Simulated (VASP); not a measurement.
# Ni (Pm-3m) in VASP: further runs, part 2 of 2

VASP 6.6.1.

**4. Single point, PBE, collinear spin, typed start**

This run uses another cell than the first one: it holds 8 atoms, not 1.

INCAR

```
  ALGO = Normal
  EDIFF = 1E-6
  ENCUT = 520
  GGA = PE
  ISIF = 2
  ISMEAR = 0
  ISPIN = 2
  LASPH = T
  LCHARG = T
  LELF = T
  LMAXMIX = 4
  LORBIT = 11
  LREAL = F
  LVHAR = T
  LWAVE = F
  MAGMOM = 2 2 2 2 2 2 2 2
  NBANDS = 54
  NELM = 150
  PREC = Accurate
  SIGMA = 0.1
```

KPOINTS

```
k-points
0
Gamma
  4 4 4
```

POSCAR

```
Ni
1.0
   -2.8611476596      2.8611476596      2.8611476596
    2.8611476596     -2.8611476596      2.8611476596
    2.8611476596      2.8611476596     -2.8611476596
Ni
8
Direct
    0.2060000000      0.2060000000      0.2060000000
    0.5000000000      0.0000000000      0.2940000000
    0.2940000000      0.5000000000      0.0000000000
    0.0000000000      0.2940000000      0.5000000000
    0.7940000000      0.7940000000      0.7940000000
    0.5000000000      0.0000000000      0.7060000000
    0.7060000000      0.5000000000      0.0000000000
    0.0000000000      0.7060000000      0.5000000000
```

Potentials or basis: VASP PAW PBE potentials, release 64 (Ni).

On the command line:

```console
cat potpaw_PBE.64/Ni/POTCAR > POTCAR
mpirun -np 1 vasp_std > vasp.out
```

OUTCAR:

```text
EDIFF = 1E-6
   ENCUT = 520
   GGA = PE
   ISIF = 2
   ISMEAR = 0
   ISPIN = 2
   LASPH = T
   LORBIT = 11
   LREAL = F
   NELM = 150
   PREC = Accurate

 ion  position               nearest neighbor table
   1  0.206  0.206  0.206-   5 2.04   3 2.05   4 2.05   2 2.05   5 2.91
   2  0.500  0.000  0.294-   6 2.04   4 2.05   1 2.05   3 2.05   6 2.91
   3  0.294  0.500  0.000-   7 2.04   2 2.05   1 2.05   4 2.05   7 2.91
   4  0.000  0.294  0.500-   8 2.04   3 2.05   1 2.05   2 2.05   8 2.91
   5  0.794  0.794  0.794-   1 2.04   6 2.05   7 2.05   8 2.05   1 2.91
   6  0.500  0.000  0.706-   2 2.04   5 2.05   7 2.05   8 2.05   2 2.91
   7  0.706  0.500  0.000-   3 2.04   5 2.05   8 2.05   6 2.05   3 2.91
   8  0.000  0.706  0.500-   4 2.04   5 2.05   6 2.05   7 2.05   4 2.91
[... 1118 lines left out ...]
      2.27175      2.27175      2.27175        -1.427068     -1.427068     -1.427068
      0.58940      3.45054     -0.58940         1.427068      1.427068     -1.427068
     -0.58940      0.58940      3.45054        -1.427068      1.427068      1.427068
      3.45054     -0.58940      0.58940         1.427068     -1.427068      1.427068
 -----------------------------------------------------------------------------------
    total drift:                                0.000000      0.000000     -0.000000

  FREE ENERGIE OF THE ION-ELECTRON SYSTEM (eV)
  ---------------------------------------------------
  free  energy   TOTEN  =       -33.5540666389 eV

  energy  without entropy=      -33.5032512684  energy(sigma->0) =      -33.52865895

 total charge

# of ion       s       p       d       tot
------------------------------------------
    1        0.596   0.525   8.464   9.585
    2        0.596   0.525   8.464   9.585
    3        0.596   0.525   8.464   9.585
    4        0.596   0.525   8.464   9.585
    5        0.596   0.525   8.464   9.585
    6        0.596   0.525   8.464   9.585
    7        0.596   0.525   8.464   9.585
    8        0.596   0.525   8.464   9.585
--------------------------------------------------
tot          4.767   4.204  67.712  76.683

 magnetization (x)

# of ion       s       p       d       tot
------------------------------------------
    1       -0.013  -0.015   0.637   0.610
    2       -0.013  -0.015   0.637   0.610
    3       -0.013  -0.015   0.637   0.610
    4       -0.013  -0.015   0.637   0.610
    5       -0.013  -0.015   0.637   0.610
    6       -0.013  -0.015   0.637   0.610
    7       -0.013  -0.015   0.637   0.610
    8       -0.013  -0.015   0.637   0.610
--------------------------------------------------
tot         -0.101  -0.117   5.097   4.879
```

OSZICAR:

```text
N       E                     dE             d eps       ncg     rms          rms(c)
DAV:   1     0.628723102769E+03    0.62872E+03   -0.35200E+04  1728   0.215E+03
DAV:   2     0.237847650484E+02   -0.60494E+03   -0.57339E+03  1728   0.409E+02
DAV:   3    -0.360673586845E+02   -0.59852E+02   -0.55025E+02  1800   0.161E+02
DAV:   4    -0.374582168484E+02   -0.13909E+01   -0.13857E+01  1878   0.276E+01
DAV:   5    -0.374850980927E+02   -0.26881E-01   -0.26878E-01  2498   0.276E+00    0.312E+01
DAV:   6    -0.351913750525E+02    0.22937E+01   -0.44745E+01  1820   0.716E+01    0.163E+01
DAV:   7    -0.336858604921E+02    0.15055E+01   -0.96355E+00  1870   0.342E+01    0.678E+00
DAV:   8    -0.335708867885E+02    0.11497E+00   -0.15390E-01  2048   0.360E+00    0.305E+00
DAV:   9    -0.335564475428E+02    0.14439E-01   -0.13149E-02  1896   0.797E-01    0.102E+00
DAV:  10    -0.335540023576E+02    0.24452E-02   -0.20377E-03  2398   0.408E-01    0.136E-01
DAV:  11    -0.335540500431E+02   -0.47685E-04   -0.44770E-04  1806   0.142E-01    0.534E-02
DAV:  12    -0.335540659402E+02   -0.15897E-04   -0.52146E-05  1888   0.490E-02    0.289E-02
DAV:  13    -0.335540666389E+02   -0.69876E-06   -0.69280E-06  1884   0.217E-02
   1 F= -.33554067E+02 E0= -.33528659E+02  d E =-.508154E-01  mag=     4.9394
```

stdout:

```text
POSCAR found type information on POSCAR Ni
 POSCAR found :  1 types and       8 ions
 scaLAPACK will be used
 LDA part: xc-table for (Slater+PW92), standard interpolation
 POSCAR, INCAR and KPOINTS ok, starting setup
 FFT: planning ... GRIDC
 FFT: planning ... GRID_SOFT
 FFT: planning ... GRID
 WAVECAR not read
 entering main loop
```

Run time: 54 s. Hardware: 1 thread of Intel Xeon Platinum 8559C (Emerald Rapids), shared host; peak memory 0.3 GiB.

Results:

* Free energy: -33.5541 eV
* Pressure: 40.5 GPa
* Largest force: 2.472 eV/Å
* Band gap on the k mesh: none (metal or under the smearing width)
* Net moment: 4.94 μB per cell
* Site moments: Ni +0.61 μB
* Valence electrons inside the program's atomic spheres: Ni 9.59

Forces in eV/Å, atoms in the order of the input:
```
Ni   1.427  1.427  1.427
Ni  -1.427 -1.427  1.427
Ni   1.427 -1.427 -1.427
Ni  -1.427  1.427 -1.427
Ni  -1.427 -1.427 -1.427
Ni   1.427  1.427 -1.427
Ni  -1.427  1.427  1.427
Ni   1.427 -1.427  1.427
```

Caveat: the k mesh is coarse (spacing up to 0.39 Å⁻¹), so the values aren't converged; the pressure on the cell as given is tens of GPa; forces of over 1 eV/Å show positions far from the minimum, so gaps and moduli don't describe the material at rest.

**5. Overview**

```tsv
cell	k mesh	mesh quality	gap on the mesh (eV)	pressure (GPa)	moment (μB)	largest force (eV/Å)
Pm-3m, 12.63 Å³/atom	24 × 24 × 24	not flagged	none	0.3	0.54	-
Fmmm, 11.98 Å³/atom	8 × 8 × 8	not flagged	none	-0.1	1.36	0.02
Ia-3, 11.71 Å³/atom	4 × 4 × 4	coarse	none	40.5	4.94	2.47
```

Alike in all rows: task single point; level PBE; potentials or basis VASP PAW PBE potentials, release 64 (Ni); spin collinear, typed start; cutoff (eV) 520; smearing gaussian 0.1 eV.

Caveats: some runs use coarse meshes; the pressure on the cell as given is tens of GPa (some runs); forces of over 1 eV/Å show positions far from the minimum, so gaps and moduli don't describe the material at rest (some runs).

Absolute energies hang on the potentials; compare differences alone.
